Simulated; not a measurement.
## CaS (CsCl type): gap against strain (biaxial in x and y, z held)

CaS built on the CsCl prototype, relaxed with r2SCAN, then strained (biaxial in x and y, z held; changes of length per length, axes as in the cell below) with the atoms relaxed again within the symmetry that is left. It is cubic, Pm-3m (No. 221); conventional cell a = 3.477 Å, 21.02 Å³ an atom. Ca is surrounded by 8 S at 3.01 Å; S is surrounded by 8 Ca at 3.01 Å. No spin polarisation. The prototype was imposed, so other structures may be more stable.

```xyz
2
Lattice="3.4769 0.0000 0.0000 0.0000 3.4769 0.0000 0.0000 0.0000 3.4769" Properties=species:S:1:pos:R:3 pbc="T T T"
Ca    0.0000    0.0000    0.0000
S     1.7384    1.7384    1.7384
```

Gaps are the least over each mesh (PBE 8×8×8, r2SCAN 8×8×8, HSE06 6×6×6 when unstrained) and the special points, which keep their unstrained names; stress is the change from the unstrained cell, compression positive.

```tsv
strain (%)	gap, PBE (eV)	gap, r2SCAN (eV)	gap, HSE06 (eV)	edges, HSE06	in-plane stress, r2SCAN (GPa)	energy rise, r2SCAN (meV/atom)
0.0	1.337	1.785	2.258	M	0.00	0.0
+2.69	1.135	1.574	2.043	M	-4.71	17.8
+3.14	1.099	1.537	2.005	M	-5.40	24.0
+3.6	1.062	1.499	1.966	M	-6.07	31.2
```

The meshes of the hybrids are coarse, so their gaps aren't converged to the digits shown.

Run times: 15 timed runs behind this (inputs of 2 atoms) took 0.68 to 37 s of wall time each (median 2.4 s), on 2 to 4 threads of AMD EPYC 7R43 (Zen 3) or Arm Neoverse V1 (where recorded). Some hosts were shared with other jobs. The program was a development build.
